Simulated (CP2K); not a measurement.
Runs of CP2K 2026.2 on TiAs. It takes space group Pm-3m (No. 221, cubic). Conventional cell: a = 3.195 Å, b = 3.195 Å, c = 3.195 Å, α = 90.00°, β = 90.00°, γ = 90.00°. Ti (site symmetry m-3m) is surrounded by 8 As at 2.77 Å. Around As (site symmetry m-3m) lie 8 Ti at 2.77 Å. The cell was built by a generator and needn't be a form met in nature.

| task | level | potentials or basis | smearing | EPS_DEFAULT | NGRIDS | points a segment of the path (NPOINTS) | bands added on the path | CUTOFF of the grids | gap on the mesh (eV) | pressure (GPa) |
| --- | --- | --- | --- | --- | --- | --- | --- | --- | --- | --- |
| band structure | r2SCAN | POTENTIAL_UZH Ti GTH-SCAN-q12, As GTH-SCAN-q5; TZVP-MOLOPT-SCAN-GTH basis | fermi-dirac 0.0259 eV | 1.0E-10 | 5 | 6 | 6 | 675 Ry | none | (a) |
| band structure | PBEsol | POTENTIAL_UZH Ti GTH-PBE-q12, As GTH-PBE-q5; TZVP-MOLOPT-PBE-GTH basis | fermi-dirac 0.1 eV | 1.0E-10 | 4 | 6 | 6 | 450 Ry | none | -3.1 |
| single point | PBE | POTENTIAL_UZH Ti GTH-PBE-q12, As GTH-PBE-q5; TZVP-MOLOPT-PBE-GTH basis | fermi-dirac 0.05 eV | 1.0E-10 | 5 | - | - | 450 Ry | none | 0.5 |
| band structure | LDA | GTH_POTENTIALS Ti GTH-PADE-q12, As GTH-PADE-q5; TZVP-MOLOPT-PBE-GTH basis | fermi-dirac 0.01 eV | 1.0E-9 | 4 | 8 | 4 | 450 Ry | none | -8.5 |

Alike in all rows: no spin polarisation; cell as given; k mesh 8 × 8 × 8.

**Question.** Estimate the missing entries.

**Answer.** (a) -1.8.

Caveats: the basis of atomic orbitals isn't converged, which shifts pressures, moduli and gaps; the potentials were made for another functional, which shifts forces and pressure (some runs).

A k mesh can miss the band edges, and the runs leave out spin-orbit coupling on As.

A gap of «none» marks a metal or a gap under the smearing width.

Not every run made on this cell is shown here.

Wall-clock times with 2 atoms in the input: LDA band structure, 32 s; PBE single point, 34 s; PBEsol band structure, 35 s; r2SCAN band structure, 87 s. They ran on one thread of Arm Neoverse V2. Launch command of the longest: `OMP_NUM_THREADS=1 cp2k.psmp -i tias_bands.inp -o tias_bands.out`. The times give a sense of scale, and aren't a controlled comparison. The hosts were shared with other jobs, which can slow a run.
